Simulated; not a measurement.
## ZnCdTe2: stable or not

The structure comes from a generated guess, relaxed at this level; another structure or a mixture of phases may lie lower.

All numbers below come from an electronic-structure code, DFT PBE, scalar-relativistic, plane waves, PAW. Settings of the last relaxation (4-atom cell): 420 eV, 6×6×4 k points, Gaussian smearing of 0.02 eV, no spin polarisation.

```cif
data_structure
_symmetry_space_group_name_H-M 'P3m1'
_symmetry_Int_Tables_number 156
_cell_length_a 4.5096
_cell_length_b 4.5096
_cell_length_c 7.4524
_cell_angle_alpha 90.000
_cell_angle_beta 90.000
_cell_angle_gamma 120.000
_cell_volume 131.25
loop_
_atom_site_label
_atom_site_type_symbol
_atom_site_symmetry_multiplicity
_atom_site_Wyckoff_symbol
_atom_site_fract_x
_atom_site_fract_y
_atom_site_fract_z
_atom_site_occupancy
Zn1 Zn 1 b 0.33333 0.66667 0.00381 1
Cd1 Cd 1 c 0.66667 0.33333 0.50983 1
Te1 Te 1 b 0.33333 0.66667 0.36357 1
Te2 Te 1 c 0.66667 0.33333 0.89279 1
```

Formation energies are uncorrected and refer to the elements' standard structures at the same level.

Question: These tests were run: energy against the elements; phonons on a 2×2×1 q mesh. What do they show?

Answer:

```
                       test                                                                                    result
energy against the elements                                                                            −0.441 eV/atom
  phonons on a 2×2×1 q mesh  no imaginary mode on the mesh, but the interpolation dips to 16i cm⁻¹ between its points
```

It fails none of these tests outright. Whether a mixture of other phases lies lower isn't tested here. Undecided within the accuracy: phonons on a 2×2×1 q mesh.

These runs have no spin–orbit coupling, which can matter for Te. The reference form of Te is held partly by dispersion forces, which this level lacks. The run for the phonons used a 6×6×4 k mesh. Another cell of ZnCdTe2 relaxed alike, in P-4m2, lies 13 meV/atom lower, so this cell isn't the stable form at this level.

Wall-clock times, where recorded: PBE single point (4 atoms), 8.6 s; PBE cell relaxation (3 runs, 4 atoms), 32 to 74 s each; PBE phonon run, 16 min. They ran on one thread of Intel Xeon at 2.7 GHz. Launch command: `dft run input.yaml --threads 1 --pin off --max-ram 2560MiB --backend cpu --events-out ev --progress --plain --runs-dir out`. Each time covers all that its run computed. The hosts were shared, and the program was a development build.
